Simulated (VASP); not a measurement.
Runs of VASP 6.6.1 on NdN. It takes space group P-6m2 (No. 187, hexagonal). The conventional cell has a = 3.386 Å, b = 3.386 Å, c = 3.305 Å, α = 90.00°, β = 90.00°, γ = 120.00°. Around Nd (site symmetry -6m2) lie 6 N at 2.56 Å. N (site symmetry -6m2) has 6 Nd at 2.56 Å as nearest neighbours. The cell comes from a database or a generator and needn't be the stable form of this composition.

```tsv
level	spin	U	gap on the mesh (eV)	pressure (GPa)	moment (μB)
r2SCAN+U	collinear, zero start	Nd f U = 8 eV	none	0.7	3.00
r2SCAN+U	collinear, random start	Nd f U = 8 eV	0.15	-0.2	3.00
PBEsol+U	collinear, zero start	Nd f U = 5 eV	none	(a)	3.01
r2SCAN+U	collinear, ferromagnetic start	Nd f U = 5 eV	none	(b)	3.01
PBEsol+U	collinear, zero start	Nd f U = 6 eV	none	-3.3	3.01
```

Alike in all rows: task single point; potentials or basis VASP PAW PBE potentials, release 64 (Nd, N); cell as given; k mesh 6 × 6 × 6; cutoff (eV) 520; smearing gaussian 0.05 eV.

Task: Fill in the values left out.

Result: (a) -5.1; (b) 0.4.

Caveats: the magnetic or orbital state may not be the lowest; the PAW data sets were made with another functional, which shifts forces and pressure a little; spin-orbit coupling is left out, which moves the levels of the heavy elements.

A k mesh can miss the band edges, and the runs leave out spin-orbit coupling on Nd.

A gap of «none» marks a metal or a gap under the smearing width.

Not every run made on this cell is shown here.

Wall-clock times with 2 atoms in the input: PBEsol+U single point (2 runs), 2.9 to 4.9 min each on one MPI rank of AMD EPYC 7R43 (Zen 3); r2SCAN+U single point (3 runs), 4.7 to 8.8 min each on one MPI rank of Intel Xeon Platinum 8488C (Sapphire Rapids). Launch command: `mpirun -np 1 vasp_std > vasp.out`. Each time covers all that its run computed. The hosts were shared, so the times are rough.
